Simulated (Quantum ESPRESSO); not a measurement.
# Grüneisen parameters and expansion of ZnSe (F-43m), part 2 of 9

Which modes of ZnSe drive its thermal expansion?

Quantum ESPRESSO 7.5; DFT PBE, scalar-relativistic, plane waves, GBRV ultrasoft pseudopotentials.

So far. Step 2 (A first coarse run): The start is under 1.9 GPa at this level and looks like an insulator or semiconductor on this mesh.

### 3. Finding the static equilibrium

The vibrations must be taken about the equilibrium of this functional, not about the starting cell, so the structure is relaxed.

File relax.in:

```
&control
   calculation = 'vc-relax'
   prefix = 'x'
   outdir = './tmp'
   pseudo_dir = './pseudo'
   tprnfor = .true.
   tstress = .true.
   forc_conv_thr = 2.0d-05
   etot_conv_thr = 1.0d-07
   nstep = 40
/
&system
   ibrav = 0
   nat = 2
   ntyp = 2
   ecutwfc = 45.0
   ecutrho = 270.0
   occupations = 'fixed'
   nbnd = 15
/
&electrons
   conv_thr = 1.0d-11
   mixing_beta = 0.7
   electron_maxstep = 100
/
&ions
/
&cell
   press_conv_thr = 0.1
/
ATOMIC_SPECIES
 Zn     65.3800  Zn.upf
 Se     78.9710  Se.upf
CELL_PARAMETERS angstrom
     0.000000000    2.833800000    2.833800000
     2.833800000    0.000000000    2.833800000
     2.833800000    2.833800000    0.000000000
ATOMIC_POSITIONS crystal
 Zn     0.000000000   0.000000000   0.000000000
 Se     0.250000000   0.250000000   0.250000000
K_POINTS automatic
 8 8 8 0 0 0
```

Command:

```console
> OMP_NUM_THREADS=1 mpirun -n 8 pw.x -nk 8 -in relax.in > relax.out
```

The log of the run:

```text
[banner, memory and clock lines left out]
Program PWSCF v.7.5

     Message from routine setup:
     using ibrav=0 with symmetry is DISCOURAGED, use correct ibrav instead

     G-vector sticks info

     bravais-lattice index     =            0
     lattice parameter (alat)  =       7.5733  a.u.
     unit-cell volume          =     307.1384 (a.u.)^3
     number of atoms/cell      =            2
     number of atomic types    =            2
     number of electrons       =        26.00
     number of Kohn-Sham states=           15
     kinetic-energy cutoff     =      45.0000  Ry
     charge density cutoff     =     270.0000  Ry
     scf convergence threshold =      1.0E-11
     mixing beta               =       0.7000
     number of iterations used =            8  plain     mixing
     energy convergence thresh.=      1.0E-07
     force convergence thresh. =      2.0E-05
     press convergence thresh. =      1.0E-01
     Exchange-correlation= SLA  PW   PBE  PBE
                           (   1   4   3   4   0   0   0)
     nstep                     =           40

     celldm(1)=   7.573263  celldm(2)=   0.000000  celldm(3)=   0.000000
     celldm(4)=   0.000000  celldm(5)=   0.000000  celldm(6)=   0.000000

     crystal axes: (cart. coord. in units of alat)
               a(1) = (   0.000000   0.707107   0.707107 )
               a(2) = (   0.707107   0.000000   0.707107 )
               a(3) = (   0.707107   0.707107   0.000000 )

     reciprocal axes: (cart. coord. in units 2 pi/alat)
               b(1) = ( -0.707107  0.707107  0.707107 )
               b(2) = (  0.707107 -0.707107  0.707107 )
               b(3) = (  0.707107  0.707107 -0.707107 )

     PseudoPot. # 1 for Zn read from file:
     ./pseudo/Zn.upf
     Pseudo is Ultrasoft, Zval = 20.0
     Using radial grid of  943 points,  6 beta functions with:
                l(1) =   0
                l(2) =   0
                l(3) =   1
                l(4) =   1
                l(5) =   2
                l(6) =   2
     Q(r) pseudized with  8 coefficients,  rinner =    1.100   1.100   1.100
                                                       1.100   1.100

     PseudoPot. # 2 for Se read from file:
     ./pseudo/Se.upf
     Pseudo is Ultrasoft + core correction, Zval =  6.0
     Using radial grid of  877 points,  6 beta functions with:
                l(1) =   0
                l(2) =   0
                l(3) =   1
                l(4) =   1
                l(5) =   2
                l(6) =   2
     Q(r) pseudized with  8 coefficients,  rinner =    1.300   1.300   1.300
                                                       1.300   1.300

     atomic species   valence    mass     pseudopotential
     Zn               20.00    65.38000     Zn( 1.00)
     Se                6.00    78.97100     Se( 1.00)

     24 Sym. Ops. (no inversion) found

   Cartesian axes

     site n.     atom                  positions (alat units)
         1        Zn     tau(   1) = (   0.0000000   0.0000000   0.0000000  )
         2        Se     tau(   2) = (   0.3535534   0.3535534   0.3535534  )

     number of k points=    29
                       cart. coord. in units 2pi/alat
        k(    1) = (   0.0000000   0.0000000   0.0000000), wk =   0.0039062
        k(    2) = (   0.0883883   0.0883883  -0.0883883), wk =   0.0312500
        k(    3) = (   0.1767767   0.1767767  -0.1767767), wk =   0.0312500
        k(    4) = (   0.2651650   0.2651650  -0.2651650), wk =   0.0312500
        k(    5) = (  -0.3535534  -0.3535534   0.3535534), wk =   0.0156250
        k(    6) = (   0.1767767   0.0000000   0.0000000), wk =   0.0234375
        k(    7) = (   0.2651650   0.0883883  -0.0883883), wk =   0.0937500
        k(    8) = (   0.3535534   0.1767767  -0.1767767), wk =   0.0937500
        k(    9) = (  -0.2651650  -0.4419417   0.4419417), wk =   0.0937500
        k(   10) = (  -0.1767767  -0.3535534   0.3535534), wk =   0.0937500
        k(   11) = (  -0.0883883  -0.2651650   0.2651650), wk =   0.0937500
        k(   12) = (   0.0000000  -0.1767767   0.1767767), wk =   0.0468750
        k(   13) = (   0.3535534   0.0000000   0.0000000), wk =   0.0234375
        k(   14) = (   0.4419417   0.0883883  -0.0883883), wk =   0.0937500
        k(   15) = (  -0.1767767  -0.5303301   0.5303301), wk =   0.0937500
        k(   16) = (  -0.0883883  -0.4419417   0.4419417), wk =   0.0937500
[...]
Dense  grid:    23049 G-vectors     FFT dimensions: (  40,  40,  40)

     Smooth grid:    12507 G-vectors     FFT dimensions: (  36,  36,  36)

     Initial potential from superposition of free atoms

     starting charge      25.9998, renormalised to      26.0000
     Starting wfcs are   17 randomized atomic wfcs

     per-process dynamical memory:    31.6 Mb

     Self-consistent Calculation

     iteration #  1     ecut=    45.00 Ry     beta= 0.70
     Davidson diagonalization with overlap
     ethr =  1.00E-02,  avg # of iterations =  3.0

     Threshold (ethr) on eigenvalues was too large:
     Diagonalizing with lowered threshold

     Davidson diagonalization with overlap
     ethr =  2.85E-04,  avg # of iterations =  1.9

     total energy              =    -505.22887352 Ry
     estimated scf accuracy    <       0.07324719 Ry

     iteration #  2     ecut=    45.00 Ry     beta= 0.70
     Davidson diagonalization with overlap
     ethr =  2.82E-04,  avg # of iterations =  2.6

     total energy              =    -505.24513711 Ry
     estimated scf accuracy    <       0.06082715 Ry

     iteration #  3     ecut=    45.00 Ry     beta= 0.70
     Davidson diagonalization with overlap
     ethr =  2.34E-04,  avg # of iterations =  2.0

     total energy              =    -505.25871486 Ry
     estimated scf accuracy    <       0.00180003 Ry

     iteration #  4     ecut=    45.00 Ry     beta= 0.70
     Davidson diagonalization with overlap
     ethr =  6.92E-06,  avg # of iterations =  2.9

     total energy              =    -505.25906576 Ry
     estimated scf accuracy    <       0.00009732 Ry

     iteration #  5     ecut=    45.00 Ry     beta= 0.70
     Davidson diagonalization with overlap
     ethr =  3.74E-07,  avg # of iterations =  3.6

     total energy              =    -505.25908202 Ry
     estimated scf accuracy    <       0.00000163 Ry

     iteration #  6     ecut=    45.00 Ry     beta= 0.70
     Davidson diagonalization with overlap
     ethr =  6.26E-09,  avg # of iterations =  5.5

     total energy              =    -505.25908611 Ry
     estimated scf accuracy    <       0.00000007 Ry

     iteration #  7     ecut=    45.00 Ry     beta= 0.70
[...]
l(1) =   0
                l(2) =   0
                l(3) =   1
                l(4) =   1
                l(5) =   2
                l(6) =   2
     Q(r) pseudized with  8 coefficients,  rinner =    1.300   1.300   1.300
                                                       1.300   1.300

     atomic species   valence    mass     pseudopotential
     Zn               20.00    65.38000     Zn( 1.00)
     Se                6.00    78.97100     Se( 1.00)

     24 Sym. Ops. (no inversion) found

   Cartesian axes

     site n.     atom                  positions (alat units)
         1        Zn     tau(   1) = (  -0.0000000   0.0000000   0.0000000  )
         2        Se     tau(   2) = (   0.3573884   0.3573884   0.3573884  )

     number of k points=    29
                       cart. coord. in units 2pi/alat
[...]
k(   22) = (   0.3497596   0.1748798  -0.0000000), wk =   0.0937500
        k(   23) = (  -0.2623197  -0.4371995   0.6120793), wk =   0.1875000
        k(   24) = (  -0.1748798  -0.3497596   0.5246394), wk =   0.0937500
        k(   25) = (  -0.1748798  -0.5246394   0.6995192), wk =   0.0937500
        k(   26) = (  -0.0874399  -0.4371995   0.6120793), wk =   0.1875000
        k(   27) = (   0.0000000  -0.3497596   0.5246394), wk =   0.0937500
        k(   28) = (  -0.6995192   0.1748798   0.0000000), wk =   0.0468750
        k(   29) = (  -0.6995192   0.3497596   0.0000000), wk =   0.0234375

     Dense  grid:    23589 G-vectors     FFT dimensions: (  45,  45,  45)

     Smooth grid:    12939 G-vectors     FFT dimensions: (  36,  36,  36)

     Initial potential from superposition of free atoms

     starting charge      25.9998, renormalised to      26.0000
     Starting wfcs are   17 randomized atomic wfcs

     per-process dynamical memory:    38.1 Mb

     Self-consistent Calculation

[...]
total energy              =    -505.25989805 Ry
[...]
iteration #  5     ecut=    45.00 Ry     beta= 0.70
     Davidson diagonalization with overlap
     ethr =  3.61E-07,  avg # of iterations =  2.1

     total energy              =    -505.25990517 Ry
     estimated scf accuracy    <       0.00000136 Ry

     iteration #  6     ecut=    45.00 Ry     beta= 0.70
     Davidson diagonalization with overlap
     ethr =  5.23E-09,  avg # of iterations =  3.3

     total energy              =    -505.25990591 Ry
     estimated scf accuracy    <       0.00000009 Ry

     iteration #  7     ecut=    45.00 Ry     beta= 0.70
     Davidson diagonalization with overlap
     ethr =  3.44E-10,  avg # of iterations =  5.3

     total energy              =    -505.25990598 Ry
     estimated scf accuracy    <       0.00000002 Ry

     iteration #  8     ecut=    45.00 Ry     beta= 0.70
     Davidson diagonalization with overlap
     ethr =  6.68E-11,  avg # of iterations =  3.1

     total energy              =    -505.25990599 Ry
     estimated scf accuracy    <          9.3E-10 Ry

     iteration #  9     ecut=    45.00 Ry     beta= 0.70
     Davidson diagonalization with overlap
     ethr =  3.57E-12,  avg # of iterations =  4.0

     total energy              =    -505.25990599 Ry
     estimated scf accuracy    <          2.0E-10 Ry

     iteration # 10     ecut=    45.00 Ry     beta= 0.70
     Davidson diagonalization with overlap
     ethr =  7.77E-13,  avg # of iterations =  2.5

     total energy              =    -505.25990599 Ry
     estimated scf accuracy    <          1.1E-12 Ry

     iteration # 11     ecut=    45.00 Ry     beta= 0.70
     Davidson diagonalization with overlap
     ethr =  1.00E-13,  avg # of iterations =  3.0

     total energy              =    -505.25990599 Ry
     estimated scf accuracy    <          4.8E-13 Ry

     iteration # 12     ecut=    45.00 Ry     beta= 0.70
     Davidson diagonalization with overlap
     ethr =  1.00E-13,  avg # of iterations =  1.0

     End of self-consistent calculation

          k = 0.0000 0.0000 0.0000 (  1639 PWs)   bands (ev):

[...]
k = 0.1749 0.1749-0.1749 (  1618 PWs)   bands (ev):

[...]
k = 0.2623 0.2623-0.2623 (  1619 PWs)   bands (ev):

[...]
k = 0.1749 0.0000-0.0000 (  1615 PWs)   bands (ev):

[...]
k = 0.2623 0.0874-0.0874 (  1609 PWs)   bands (ev):

[...]
k = 0.3498 0.1749-0.1749 (  1614 PWs)   bands (ev):

[...]
k = 0.3498 0.0000-0.0000 (  1612 PWs)   bands (ev):

[...]
k = 0.4372 0.0874-0.0874 (  1620 PWs)   bands (ev):

[...]
k =-0.0874-0.4372 0.4372 (  1611 PWs)   bands (ev):

[...]
k =-0.0000-0.3498 0.3498 (  1624 PWs)   bands (ev):

[...]
k = 0.5246-0.0000 0.0000 (  1624 PWs)   bands (ev):

[...]
k =-0.0874-0.6121 0.6121 (  1629 PWs)   bands (ev):

[...]
k = 0.0000-0.5246 0.5246 (  1624 PWs)   bands (ev):

[...]
k =-0.6995-0.0000 0.0000 (  1604 PWs)   bands (ev):

[...]
k = 0.3498 0.1749-0.0000 (  1610 PWs)   bands (ev):

  -119.2209 -73.3888 -73.3887 -73.3887  -6.6004  -0.4513  -0.4030  -0.3740
    -0.1687  -0.1334   2.6178   4.2892   5.0556   9.9329  10.8254

          k =-0.2623-0.4372 0.6121 (  1622 PWs)   bands (ev):

  -119.2209 -73.3888 -73.3888 -73.3887  -6.3726  -0.4068  -0.3802  -0.2512
    -0.1444  -0.0934   1.7138   3.7668   4.7159  10.0882  11.4830

          k =-0.1749-0.3498 0.5246 (  1614 PWs)   bands (ev):

  -119.2209 -73.3888 -73.3887 -73.3887  -6.2717  -0.3997  -0.3675  -0.1838
    -0.1493   0.0372   1.2154   3.6320   4.5458  10.0618  11.5061

          k =-0.1749-0.5246 0.6995 (  1613 PWs)   bands (ev):

  -119.2209 -73.3888 -73.3887 -73.3887  -6.2831  -0.4211  -0.3343  -0.2766
    -0.1285  -0.0675   1.7474   3.6925   4.1218  10.1093  10.2961

          k =-0.0874-0.4372 0.6121 (  1616 PWs)   bands (ev):

  -119.2209 -73.3888 -73.3888 -73.3887  -6.1808  -0.3946  -0.3221  -0.2163
    -0.1470   0.0699   1.4061   3.1923   3.9795  10.2811  11.4528

          k = 0.0000-0.3498 0.5246 (  1616 PWs)   bands (ev):

  -119.2209 -73.3888 -73.3888 -73.3887  -6.2201  -0.3888  -0.3453  -0.1932
    -0.1592   0.0335   1.4834   3.0862   4.2691  10.5150  11.8898

          k =-0.6995 0.1749 0.0000 (  1628 PWs)   bands (ev):

  -119.2210 -73.3888 -73.3888 -73.3888  -6.1426  -0.4145  -0.2895  -0.2463
    -0.1285   0.0659   1.3533   3.5699   3.6242   9.8488  10.1724

          k =-0.6995 0.3498 0.0000 (  1628 PWs)   bands (ev):

  -119.2210 -73.3888 -73.3888 -73.3887  -6.1403  -0.3831  -0.3082  -0.1845
    -0.1823   0.1182   1.3987   3.2995   3.4152  11.3314  11.4164

     highest occupied, lowest unoccupied level (ev):     5.9330    7.0875

!    total energy              =    -505.25990599 Ry
     estimated scf accuracy    <          1.1E-14 Ry

     The total energy is the sum of the following terms:
     one-electron contribution =    -473.82330343 Ry
     hartree contribution      =     242.90716208 Ry
     xc contribution           =     -71.92489759 Ry
     ewald contribution        =    -202.41886705 Ry

     convergence has been achieved in  12 iterations

     Forces acting on atoms (cartesian axes, Ry/au):

     atom    1 type  1   force =    -0.00000000   -0.00000000    0.00000000
     atom    2 type  2   force =     0.00000000    0.00000000   -0.00000000

     Total force =     0.000000     Total SCF correction =     0.000000

     Computing stress (Cartesian axis) and pressure

          total   stress  (Ry/bohr**3)                   (kbar)     P=       -0.48
  -0.00000329  -0.00000000  -0.00000000           -0.48       -0.00       -0.00
  -0.00000000  -0.00000329   0.00000000           -0.00       -0.48        0.00
   0.00000000  -0.00000000  -0.00000329            0.00       -0.00       -0.48

     XML data file, charge density, pseudopotentials, collected wavefunctions
```

The job ended after 32 s (8 MPI ranks of Arm Neoverse N1, shared host; 4.3 min of CPU time).

The steps of the relaxation:

| step | energy less that of the first step (eV) | largest force (eV/Å) | volume (Å³) |
| --- | --- | --- | --- |
| 1 | 0.0000 | 0.0000 | 45.51 |
| 2 | -0.0046 | 0.0000 | 45.97 |
| 3 | -0.0077 | 0.0000 | 46.47 |
| 4 | -0.0088 | 0.0000 | 46.99 |
| 5 | -0.0088 | 0.0000 | 47.01 |
| 6 | -0.0088 | 0.0000 | 47.01 |
| 7 | -0.0112 | 0.0000 | 47.01 |

| conventional cell, symmetrised | before | after | change |
| --- | --- | --- | --- |
| a (Å) | 5.668 | 5.729 | +1.1 % |
| b (Å) | 5.668 | 5.729 | +1.1 % |
| c (Å) | 5.668 | 5.729 | +1.1 % |
| volume (Å³/atom) | 22.76 | 23.51 | +3.3 % |

The relaxed structure:

```
Zn Se
1.0
     0.00000    2.86454    2.86454
     2.86454    0.00000    2.86454
     2.86454    2.86454    0.00000
Zn Se
1 1
Direct
  0.00000 0.00000 0.00000
  0.25000 0.25000 0.25000
```

Numbers from this step:

```
volume per atom   : 23.51 Å³
pressure          : -0.04800 GPa
gap on the k-mesh : 1.155 eV
```

After the last step pw.x solved the final cell once more on a basis chosen for it, which moves the energy without moving the atoms.

[end of part 2 of 9]

[Logs are printed without paths, hosts, clocks, repeated set-up lines and the standing remarks that a program may print on its own settings, such as how far it seeks lower states.]

[Hosts, paths, dates, database ids (printed as entryN), source tags and the programs' standing remarks are cut or masked in the printed files.]

[A step with changed settings may run another functional than the one named; its input shows which.]

[Of the runs on displaced cells, only some may be shown.]
